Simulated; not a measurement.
input.yaml

```yaml
crystal:
  lattice:
    - [-1.8999303488, 1.8999303488, 1.8999303488]
    - [1.8999303488, -1.8999303488, 1.8999303488]
    - [1.8999303488, 1.8999303488, -1.8999303488]
  atoms:
    - { symbol: Cd, position: [0.0, 0.0, 0.0] }
hamiltonian:
  xc: revpbe
  pseudopotentials:
    kind: paw
    paw:
      Cd: "pseudopotentials/Cd.paw"
basis:
  ecutwfc: 420
  fft_grid_basis: typed
kpoints:
  mp_grid: { grid: [14, 14, 14], shift: [0, 0, 0] }
magnetization:
  spin_polarized: false
scf:
  occupations: { method: fermi_dirac, width: 0.1 }
  lower_state_search: "off"
output:
  stress: true
  write_density: true
  write_potential: true
  elf: true
  volumetric_format: npy
```

Output

```
Engine: dft, aarch64-unknown-linux-gnu
Pseudopotentials: kind: paw
Pseudopotential: Cd, paw, valence charge 20, recommended cutoff 420 eV (normal) 
Functional definition: revPBE
  parameter kappa = 1.245
  parameter beta = 0.06672455060314922
  exchange = pbe_x(kappa = kappa, mu = beta*pi^2/3)
  correlation = pbe_c(beta = beta)
Crystal: 1 atoms, lattice volume = 27.433 Å³
Basis set: ecut = 420 eV, 555 PW (Γ)
Bands: 14, of which v1, the nominal top of the filled ones, is band 10 counted from 1 (9 counted from 0)
Symmetry: 48 space group operations
Space group: Im-3m (ITA 229), of the structure as read, at distance tolerance 3.0e-5 Å
k-points: 104 of 2744
Non-local potential: Cd, projectors of the file, l = 0: 3, l = 1: 2, l = 2: 2, l = 3: 1
PAW form: soft (Blöchl's): semilocal exchange-correlation on the pseudo side does not see the compensation charge
PAW frozen core: Cd, regenerated for the run's functional, and the local potential with it (the file was generated under x = pbe(κ = 0.804, μ = 0.2195149727645171), c = pbe(β = 0.06672455060314922))
PAW one-centre angular grid: Cd, 590 points (default); XC on 64 Gauss nodes
Initial density: superposition of atomic densities (neutral atoms: chi_scale 0, normalization atom), corrected by the library's trained network
Initial wavefunctions: pseudopotential atomic-orbital guess
Functional: x = revpbe(κ = 1.245, μ = 0.2195149727645171), c = pbe(β = 0.06672455060314922)
SCF iter   1: F=—  HF=-8260.250872 eV  |F-HF|=—  |Δ(HF+E_count)|=         —  Δρ=2.97e-3  dr2=2.30e-3  ethr=1.77e-3  ⟨swp⟩=5.3  Hψ=7365  notcnv=0
SCF iter   2: F=—  HF=-8260.250309 eV  |F-HF|=—  |Δ(HF+E_count)|=   5.63e-4  Δρ=9.68e-4  dr2=3.04e-4  ethr=1.15e-5  ⟨swp⟩=2.2  Hψ=3006  notcnv=0
SCF iter   3: F=—  HF=-8260.250226 eV  |F-HF|=—  |Δ(HF+E_count)|=   8.32e-5  Δρ=3.62e-4  dr2=3.04e-5  ethr=1.52e-6  ⟨swp⟩=2.3  Hψ=1989  notcnv=0
SCF iter   4: F=—  HF=-8260.250236 eV  |F-HF|=—  |Δ(HF+E_count)|=   1.06e-5  Δρ=6.81e-5  dr2=7.59e-7  ethr=1.52e-7  ⟨swp⟩=2.4  Hψ=2038  notcnv=0
iter 5 did not close the SCF: its close was put off for the readings that it lacked (scf_convergence_deferred on its scf_iter line)
SCF iter   5: F=-8260.250237 eV  HF=-8260.250237 eV  |F-HF|=2.78e-8  |Δ(HF+E_count)|=   4.23e-7  Δρ=1.19e-5  dr2=3.25e-8  ethr=3.80e-9  ⟨swp⟩=2.8  Hψ=2461  notcnv=0
SCF iter   6: F=-8260.250237 eV  HF=-8260.250237 eV  |F-HF|=1.96e-9  |Δ(HF+E_count)|=   3.45e-8  Δρ=2.58e-6  dr2=1.56e-9  ethr=1.63e-10  ⟨swp⟩=4.2  Hψ=7027  notcnv=0
SCF 1 converged in 6 iterations: F = -8260.250237 eV  dr2 = 1.56e-9
SCF converged after 6 iterations
Free energy (F): -8260.250237 eV
Harris-Foulkes:  -8260.250237 eV  (|F-HF|=1.96e-9)
Internal energy: -8260.236348 eV  (E = F + TS)
E sigma→0 (E₀):  -8260.243293 eV
Entropy (-TS):   -0.013889 eV (-13.889 meV/atom)
Fermi energy:    10.725507 eV
--- Per-component energies (eV) ---
  E_band       = -463.695899
  E_kinetic    = 504.042021
  E_local      = -3306.045327  (includes V_loc(G=0)·N_el)
  E_nonlocal   = 31.537686
  E_hartree    = 1533.530385
  E_xc         = -176.409742
  E_vxc        = -220.768679  (∫ρ·V_xc dr)
  E_paw        = -4088.621821  (= ΣΔE_a)
  E_vpaw       = -539.521314  (= ΣTr[D̂ρ^β])
  E_aug_tail   = 0.000015  (compensation charges beyond the density's cutoff)
  E_ewald      = -2758.189084
  E_core_change = -0.080480  (= ΣΔE_core)
  E_smearing   = -0.013889  (= −TS)
  E_closure    = 0.000000  (closes the sum)
  Σ components = -8260.250237   (vs F -8260.250237, Δ=0.00e0)
--- Stress (GPa, compression-positive) ---
       -2.066888      -0.000000      -0.000000
        0.000000      -2.066888       0.000000
        0.000000       0.000000      -2.066888
  P = ⅓ Tr σ = -2.0669 GPa (-20.669 kbar)
--- Band table (eV; the first three rows and the last of 104) ---
  k-point 0: bands = ["-91.9112", "-52.9601", "-52.9601", "-52.9601", "2.0095", "2.0095", "2.0095", "2.4102", "2.4102", "3.4991", "24.2128", "24.2128", "24.2128", "24.7342"]
  k-point 1: bands = ["-91.9112", "-52.9607", "-52.9603", "-52.9600", "1.9998", "2.0144", "2.0400", "2.4001", "2.4105", "3.6160", "22.8193", "23.6081", "23.7372", "24.3620"]
  k-point 2: bands = ["-91.9110", "-52.9624", "-52.9610", "-52.9600", "1.9728", "2.0180", "2.1269", "2.3750", "2.4112", "3.9752", "20.3555", "22.4479", "22.7118", "23.9359"]
  k-point 103: bands = ["-91.9097", "-52.9704", "-52.9704", "-52.9704", "1.7448", "1.7448", "2.6134", "2.6134", "2.6134", "14.0047", "14.0047", "14.0047", "14.7009", "17.9148"]
```

The revPBE equation of state behind this took 1.7 s on 2 threads (processor not recorded). The program was a development build.
